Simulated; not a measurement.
Computed with DFT PBE, scalar-relativistic, plane waves, PAW. All cells share a 420 eV cutoff and Γ-centred k meshes spaced at most about 0.3 Å⁻¹ (about 0.25 or finer for metals, 2π included). No spin polarisation.

These are static total energies at zero pressure.

Compare these two cells of TaAl4, each relaxed at this level.

A.

```xyz
10
Lattice="5.3875 0.0000 0.0000 0.0000 5.3875 0.0000 0.0000 0.0000 6.3772" Properties=species:S:1:pos:R:3 pbc="T T T"
Ta    2.6938    2.6938    0.0000
Ta    0.0000    0.0000    0.0000
Al    3.7154    4.3659    1.9205
Al    4.3659    1.6721    1.9205
Al    1.0217    1.6721    4.4567
Al    4.3659    3.7154    4.4567
Al    3.7154    1.0217    4.4567
Al    1.6721    4.3659    4.4567
Al    1.6721    1.0217    1.9205
Al    1.0217    3.7154    1.9205
```

B.

```xyz
5
Lattice="-1.8188 1.8188 6.6660 1.8188 -1.8188 6.6660 1.8188 1.8188 -6.6660" Properties=species:S:1:pos:R:3 pbc="T T T"
Ta    0.0000    0.0000    0.0000
Al    0.0000    0.0000    5.4067
Al    1.8188    0.0000    3.3330
Al    0.0000    1.8188    3.3330
Al    0.0000    0.0000    7.9254
```

Question: Which would you expect to be lower, and how large is the difference?

Answer: A is lower, by 95 meV/atom. A has space group P4/nbm (No. 125), 18.5 Å³/atom and no gap on its mesh; B has space group I4/mmm (No. 139), 17.6 Å³/atom and no gap. Counting all near atoms (those within 1.25 times the shortest distance at each site; a plus sign parts nearer from farther groups; a slash parts the counts of unlike sites), A has Ta 8, Al 8+2 and B has Ta 8, Al 8/9. The lower one is the more open, so pressure narrows the difference. Even the lower one lies +0.22 eV/atom against the reference forms of the elements (uncorrected), so neither is stable at this level. In A, around Ta lie 8 Al at 2.74 Å; Al is surrounded by 6 Al at 2.70–2.89 Å, 2 Ta at 2.74 Å and 2 Al at 3.26 Å. In B, around Ta lie 8 Al at 2.86 Å and 4 Ta at 3.64 Å; Al on a site of symmetry 4mm is surrounded by 1 Al at 2.52 Å, 4 Al at 2.76 Å and 4 Ta at 2.86 Å; Al on a site of symmetry -4m2 has 4 Al at 2.57 Å and 4 Al at 2.76 Å. Both come from invented guesses. The lowest form computed isn't among them: it has Ta and Al ordered on fcc sites, space group R-3m (No. 166), 17.0 Å³/atom and lies 255 meV/atom below the best shown.

These runs have no spin–orbit coupling, which can matter for Ta. Cells relaxed within their symmetry can be saddle points. Some structure types and database cells were kept out of the candidates from the start, so a known form may be missing.
